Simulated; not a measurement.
System: LaN (rock salt type), 2 atoms in the cell.

```
CELL_PARAMETERS angstrom
0.00000 2.66000 2.66000
2.66000 0.00000 2.66000
2.66000 2.66000 0.00000
ATOMIC_POSITIONS crystal
La 0.00000 0.00000 0.00000
N 0.50000 0.50000 0.50000
```

All numbers below come from a development build, r²SCAN, all-electron LAPW, point nucleus.

k-mesh 6×6×6 Γ-centred; Fermi–Dirac smearing of 0.02 eV; no spin polarisation; no spin–orbit coupling.

How large is the gap on this mesh, is it direct, and where do the band edges lie (fractions of the reciprocal vectors of this cell)?

0.24 eV, direct at (0.000, -0.500, -0.500).

List the levels near the gap at (0.000, 0.000, 0.000), (0.000, 0.000, -0.500), (0.000, 0.167, -0.500), (0.000, 0.167, -0.333), (0.000, 0.333, 0.333), (0.000, -0.500, -0.500), in eV from the top of the valence band (v1 is the highest filled band, c1 the lowest empty one).


```
                      k      v4     v3     v2     v1    c1    c2    c3
  (0.000, 0.000, 0.000)  -12.66  -0.44  -0.44  -0.44  3.06  3.06  3.06
 (0.000, 0.000, -0.500)  -10.77  -3.03  -2.10  -2.10  3.73  4.01  4.01
 (0.000, 0.167, -0.500)  -11.23  -2.35  -1.65  -1.61  3.01  3.98  4.05
 (0.000, 0.167, -0.333)  -11.15  -2.56  -1.95  -1.14  3.21  3.84  3.97
  (0.000, 0.333, 0.333)  -12.20  -1.37  -0.36  -0.36  0.68  4.19  4.24
(0.000, -0.500, -0.500)  -12.85  -0.17  -0.17   0.00  0.24  4.13  4.22
```

A gap read on the mesh is an upper bound of this method's gap, since the mesh can miss a band edge. Spin–orbit coupling is left out; with heavy elements it can shift the gap and split levels by tenths of an eV. Semilocal functionals give gaps that mostly lie well below measured ones.
